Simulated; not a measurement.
# TlI (zincblende): G0W0 against its settings

TlI in the zincblende structure, relaxed with r2SCAN; one-shot G0W0 without spin-orbit coupling. No spin polarisation. The prototype was imposed, so other structures may be more stable.

```cif
data_structure
_symmetry_space_group_name_H-M 'F-43m'
_symmetry_Int_Tables_number 216
_cell_length_a 7.8866
_cell_length_b 7.8866
_cell_length_c 7.8866
_cell_angle_alpha 90.000
_cell_angle_beta 90.000
_cell_angle_gamma 90.000
_cell_volume 490.54
loop_
_atom_site_label
_atom_site_type_symbol
_atom_site_symmetry_multiplicity
_atom_site_Wyckoff_symbol
_atom_site_fract_x
_atom_site_fract_y
_atom_site_fract_z
_atom_site_occupancy
Tl1 Tl 4 a 0.00000 0.00000 0.00000 1
I1 I 4 d 0.25000 0.25000 0.75000 1
```

Gaps are read over the mesh points alone. G0W0 values are finite-basis, finite-mesh values.
```
 start       potentials      frequency model   mesh  empty bands  screening cutoff (eV)  Kohn-Sham gap (eV)  G0W0 gap (eV)
   PBE              PAW  contour deformation  4×4×4          278                    100                2.63           3.94
   PBE              PAW  contour deformation  4×4×4          672                    180                2.63           4.08
   PBE              PAW  contour deformation  4×4×4         1304                    260                2.63           4.13
 HSE06              PAW  contour deformation  4×4×4          672                    180                3.32           4.47
r2SCAN              PAW  contour deformation  4×4×4          672                    180                2.95           4.33
  PBE0              PAW  contour deformation  4×4×4          672                    180                4.00           4.71
   PBE              PAW     Godby-Needs pole  4×4×4          672                    180                2.63           4.05
   PBE              PAW  contour deformation  6×6×6          199                     80                2.67           3.92
   PBE  norm-conserving  contour deformation  4×4×4          672                    180                2.63           3.93
```

Over the mesh points the PBE gap of 2.63 eV becomes a quasiparticle gap of 4.13 eV (W to X), a change of +1.50 eV. Renormalisation factors Z lie between 0.73 and 0.81.

Raising bands and cutoff together moves the gap by +0.14 eV (100 to 180 eV), then +0.05 eV (180 to 260 eV); the last step is still large, so the basis limit isn't reached. Starting from HSE06 (3.32 eV against PBE's 2.63 eV) gives 4.47 eV, +0.39 eV from G0W0@PBE at the same screening cutoff. Starting from r2SCAN (2.95 eV against PBE's 2.63 eV) gives 4.33 eV, +0.25 eV from G0W0@PBE at the same screening cutoff. Starting from PBE0 (4.00 eV against PBE's 2.63 eV) gives 4.71 eV, +0.63 eV from G0W0@PBE at the same screening cutoff. The Godby-Needs plasmon pole differs from contour deformation by -0.03 eV. Norm-conserving potentials (wave cutoff 952 eV against 420 eV) shift the quasiparticle gap by -0.15 eV and the PBE gap by 0.00 eV. r2SCAN runs take a wave cutoff of 500 eV.

With a shallow d shell on the cation, G0W0 converges slowly in bands and cutoff, so these values are in doubt.

Cost: 9 timed runs behind this (inputs of 2 atoms) took 24 to 90 s of wall time each (median 44 s), on one NVIDIA H100 GPU, with 2 threads of AMD EPYC 7R13 (Zen 3). The hosts were shared, so the times are rough. The program was a development build.
